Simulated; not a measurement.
**La started on a Ga site and Ga started on a La site in perovskite LaGaO3, 40 atoms, charge 0**

Wanted: geometry and frontier levels of the defect cell, compared across PBEsol, HSE06 and r²SCAN.

Method: density functional theory, PAW datasets, plane waves.

**1. Starting point**

40 atoms (8 Ga, 8 La, 24 O); a = 7.729 Å, b = 7.729 Å, c = 7.729 Å, α = 90.00°, β = 90.00°, γ = 90.00°. All atoms were shaken off their sites by about 0.02 Å along each axis. Defect site 1: (0.250, 0.250, 0.250). Defect site 2: (0.000, 0.000, 0.000).

Plan of the steps: (2) PBEsol relaxation at the single k point (¼, ¼, ¼), on 8 threads of AMD EPYC 9R45; (3) HSE06 single point at the single k point (¼, ¼, ¼), on 8 threads of AMD EPYC 9R45; (4) r²SCAN single point at the single k point (¼, ¼, ¼), on 8 threads of AMD EPYC 9R45.

**2. PBEsol relaxation in the fixed cell**

File in.yaml:

```yaml
crystal:
  lattice:
    - [7.729308, 0.000000, 0.000000]
    - [0.000000, 7.729308, 0.000000]
    - [0.000000, 0.000000, 7.729308]
  atoms:
    - { symbol: Ga, position: [0.002887, 0.999967, 0.996703] }
    - { symbol: Ga, position: [0.248629, 0.247449, 0.752168] }
    - { symbol: Ga, position: [0.251726, 0.749070, 0.252070] }
    - { symbol: Ga, position: [0.250557, 0.749032, 0.748884] }
    - { symbol: Ga, position: [0.746625, 0.253208, 0.249587] }
    - { symbol: Ga, position: [0.746980, 0.247300, 0.747821] }
    - { symbol: Ga, position: [0.752998, 0.750837, 0.247915] }
    - { symbol: Ga, position: [0.750615, 0.753651, 0.751977] }
    - { symbol: La, position: [0.010258, 0.995502, 0.500912] }
    - { symbol: La, position: [0.001161, 0.496238, 0.002760] }
    - { symbol: La, position: [0.001789, 0.497062, 0.499055] }
    - { symbol: La, position: [0.495792, 0.997648, 0.997742] }
    - { symbol: La, position: [0.499657, 0.001785, 0.499830] }
    - { symbol: La, position: [0.504436, 0.496564, 0.999694] }
    - { symbol: La, position: [0.493543, 0.502483, 0.499754] }
    - { symbol: La, position: [0.247298, 0.246112, 0.248690] }
    - { symbol: O, position: [0.247107, 0.251414, 0.999472] }
    - { symbol: O, position: [0.251260, 0.252551, 0.502682] }
    - { symbol: O, position: [0.251974, 0.753686, 0.998269] }
    - { symbol: O, position: [0.247867, 0.751326, 0.503066] }
    - { symbol: O, position: [0.751304, 0.253522, 0.997094] }
    - { symbol: O, position: [0.746957, 0.251916, 0.497603] }
    - { symbol: O, position: [0.749814, 0.750547, 0.000535] }
    - { symbol: O, position: [0.751322, 0.748010, 0.497822] }
    - { symbol: O, position: [0.997477, 0.251385, 0.250959] }
    - { symbol: O, position: [0.995779, 0.245691, 0.747324] }
    - { symbol: O, position: [0.003077, 0.749041, 0.247284] }
    - { symbol: O, position: [0.997325, 0.748384, 0.745379] }
    - { symbol: O, position: [0.497311, 0.247536, 0.250064] }
    - { symbol: O, position: [0.501488, 0.247666, 0.753530] }
    - { symbol: O, position: [0.503533, 0.747558, 0.250528] }
    - { symbol: O, position: [0.498385, 0.749275, 0.751975] }
    - { symbol: O, position: [0.248678, 0.003352, 0.251472] }
    - { symbol: O, position: [0.245501, 0.998719, 0.748141] }
    - { symbol: O, position: [0.251393, 0.500823, 0.250931] }
    - { symbol: O, position: [0.253307, 0.499633, 0.748688] }
    - { symbol: O, position: [0.753763, 0.999673, 0.245335] }
    - { symbol: O, position: [0.745365, 0.001102, 0.749222] }
    - { symbol: O, position: [0.749518, 0.503341, 0.246255] }
    - { symbol: O, position: [0.751066, 0.499932, 0.749069] }
  symmetry: { detect: false }
kpoints:
  mp_grid: { grid: [1, 1, 1], shift: [0.25, 0.25, 0.25] }
hamiltonian:
  xc: pbesol
scf:
  occupations: { method: fermi_dirac, width: 0.01 }
relax:
  f_tol: 0.03
  max_steps: 80
  escape_saddle: false
  adjacent_minimum: "off"
output:
  forces: true
  eigenvalues: true
  populations: true
```

Launch:

```
$ dft run in.yaml --threads 8 --pin off --max-ram 13300MiB --runs-dir r --events-out ev --progress --plain
```

Further steps of the session: HSE06 on the final geometry; Single point with r²SCAN.

Q: Predict the outcome of this session. Wanted: for each run, top filled to lowest empty.

The runs gave:

```
             level                   time  top filled to lowest empty (eV)
PBEsol, relaxation   43 s (8 CPU threads)                             3.83
             HSE06   41 s (8 CPU threads)                             5.69
            r²SCAN  6.1 s (8 CPU threads)                             4.49
```

| quantity | value |
| --- | --- |
| relaxation | 27 recorded steps, 13.29 eV gained |
| largest shift | 1.30 Å (O17) |

**What this shows.** Relaxation gains 13.29 eV, with shifts up to 1.30 Å (O17). At the same k points, PBEsol gives a spacing 1.86 eV smaller and r²SCAN gives a spacing 1.20 eV smaller than the 5.69 eV of HSE06. In a defect cell this spacing can involve defect levels, so it need not be the gap. The HSE06 single point took about 6.7 times as long as the r²SCAN one on the same kind of device.
